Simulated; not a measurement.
# Sc started on an Al site in zincblende AlN, 64 atoms, charge 0

All numbers come from an electronic-structure code (PAW, plane waves, no spin–orbit coupling) at the single k point (¼, ¼, ¼) without its symmetry partners. The atoms were relaxed with PBEsol in a fixed cell; other functionals are single points on those atoms unless said otherwise. The valence top and gap of the host come from its small cell on a dense mesh, with the band extrema sought between the mesh points, lined up by the mean potential, PBEsol gap 3.19 eV, HSE06 gap 4.55 eV.

Relaxed structure:

```
Al Sc N
1.0
     8.75544    0.00000    0.00000
     0.00000    8.75544    0.00000
     0.00000    0.00000    8.75544
Al Sc N
31 1 32
Direct
  0.00000 0.00064 0.99972
  0.99991 0.00053 0.49993
  0.99989 0.50074 0.99969
  0.00011 0.50060 0.49980
  0.50009 0.00057 0.99964
  0.50000 0.00067 0.49979
  0.50000 0.50057 0.99982
  0.24944 0.25008 0.99990
  0.24694 0.24757 0.50061
  0.24945 0.75121 0.99969
  0.24718 0.75362 0.49920
  0.75060 0.25004 0.99970
  0.75295 0.24784 0.49922
  0.75052 0.75113 0.99972
  0.75259 0.75322 0.50054
  0.24949 0.00080 0.24925
  0.24941 0.00052 0.75034
  0.24695 0.50137 0.24672
  0.24715 0.50006 0.75281
  0.75053 0.00052 0.24923
  0.75049 0.00067 0.75025
  0.75297 0.50004 0.24699
  0.75263 0.50124 0.75244
  0.00017 0.25007 0.24924
  0.99990 0.25006 0.75037
  0.99989 0.75122 0.24922
  0.00002 0.75111 0.75027
  0.50071 0.24761 0.24677
  0.49942 0.24777 0.75275
  0.49946 0.75356 0.24695
  0.50063 0.75325 0.75246
  0.49923 0.49993 0.49924
  0.12495 0.12559 0.12474
  0.12337 0.12401 0.62564
  0.12333 0.62647 0.12316
  0.12525 0.62602 0.62518
  0.62582 0.12402 0.12319
  0.62539 0.12582 0.62514
  0.62544 0.62603 0.12491
  0.63387 0.63450 0.63371
  0.37494 0.37555 0.12492
  0.36599 0.36661 0.63429
  0.37449 0.87757 0.12321
  0.37492 0.87594 0.62518
  0.87690 0.37509 0.12324
  0.87535 0.37557 0.62517
  0.87525 0.87593 0.12467
  0.87667 0.87726 0.62559
  0.37495 0.12579 0.37477
  0.37445 0.12404 0.87664
  0.36601 0.63509 0.36575
  0.37492 0.62603 0.87517
  0.87688 0.12406 0.37427
  0.87528 0.12557 0.87507
  0.87536 0.62605 0.37475
  0.87665 0.62638 0.87639
  0.12519 0.37557 0.37475
  0.12340 0.37511 0.87670
  0.12342 0.87755 0.37427
  0.12493 0.87590 0.87509
  0.63438 0.36672 0.36585
  0.62541 0.37550 0.87510
  0.62541 0.87594 0.37475
  0.62576 0.87733 0.87639
```

Chemical potentials μ are those of reference phases of the elements at zero temperature by the same functional (the usual solids, diamond for C, grey Sn, and the molecules H2, N2, O2, F2, Cl2, Br2 and S8).

| functional | E(defect) − E(host) − Σ nμ + q·E_VBM (eV) | monopole (eV) | alignment (eV) | formation energy at E_F = VBM (eV) | moment (μB) | wall time, shared host |
| --- | --- | --- | --- | --- | --- | --- |
| PBEsol | 0.21 | 0.00 | 0.00 | 0.21 | 0 (no spin) | 7.8 s on 8 threads of EPYC 9R45 (relaxation) |

(1) Estimate the formation energy and moment that HSE06 gives on these atoms.

HSE06 one-electron levels near the gap (the ten most localised at most), from the host's valence top:

```csv
level (eV),spin,filling,atoms sharing it,element of the atom with most weight
-0.24,both,2.00,36.0,spread
-0.18,both,2.00,27.0,spread
-0.18,both,2.00,27.0,spread
-0.07,both,2.00,35.8,spread
-0.07,both,2.00,36.0,spread
```

All elements are taken at their own reference at once; growth conditions shift these energies, within the limits that competing phases set.

One k point and a cell of this size can leave errors of several tenths of an eV in such numbers.

Answers

(1) 0.17 eV at E_F = VBM, moment 0 (no spin).
